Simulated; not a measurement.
Computed with DFT PBE, scalar-relativistic, plane waves, PAW. The screen uses 420 eV, coarse Γ-centred meshes (up to 0.6 Å⁻¹ on the start cell), Gaussian smearing of 0.2 eV, tolerances of 0.08 eV/Å and 0.8 GPa and 16 steps at most, with the symmetry of each start kept. No spin polarisation. Energies are free energies per atom, good to about 0.1 eV/atom between metallic cells, end volumes are rough, and groups of ends are read at 0.1 Å.

Two unrelaxed guesses for TiAl3:

A.

```xyz
4
Lattice="4.2741 0.0000 0.0000 0.0000 4.2741 0.0000 0.0000 0.0000 3.5024" Properties=species:S:1:pos:R:3 pbc="T T T"
Ti    2.1371    2.1371    0.9565
Al    0.0000    2.1371    0.0831
Al    2.1371    0.0000    0.0831
Al    0.0000    0.0000    2.9780
```

B.

```xyz
4
Lattice="3.8967 0.0000 0.0000 0.0000 3.8967 0.0000 0.0000 0.0000 3.8013" Properties=species:S:1:pos:R:3 pbc="T T T"
Ti    0.0000    0.0000    0.0000
Al    0.0000    1.9484    1.9007
Al    1.9484    0.0000    1.9007
Al    1.9484    1.9484    0.0000
```

Task: Compare their energies before and after the relaxation.

Result: As given, B is lower by 1.74 eV/atom. Relaxed, both fall into the same structure. A goes from P4mm at 16.0 Å³/atom to Pm-3m at 15.7 Å³/atom and gains 1.79 eV/atom. B goes from P4/mmm at 14.4 Å³/atom to Pm-3m at 15.8 Å³/atom and gains 0.05 eV/atom. The closest pair in A goes from Al–Al at 2.22 Å to Ti–Al and Al–Al at 2.81 Å. The closest pair in B goes from Ti–Al and Al–Al at 2.72 Å to Ti–Al and Al–Al at 2.82 Å. At the end, in A: Ti is surrounded by 12 Al at 2.81 Å; around Al lie 4 Ti at 2.81 Å and 8 Al at 2.81 Å.

Timing: of two of the runs behind this (PBE cell relaxation; inputs of 4 atoms), the shorter took 4 s of wall time and the longer 32 s, on one thread of Arm Neoverse V2. Launch command: `dft run input.yaml --threads 1 --pin off --max-ram 2560MiB --backend cpu --events-out ev --progress --plain --runs-dir out`. The hosts were shared, and the program was a development build.
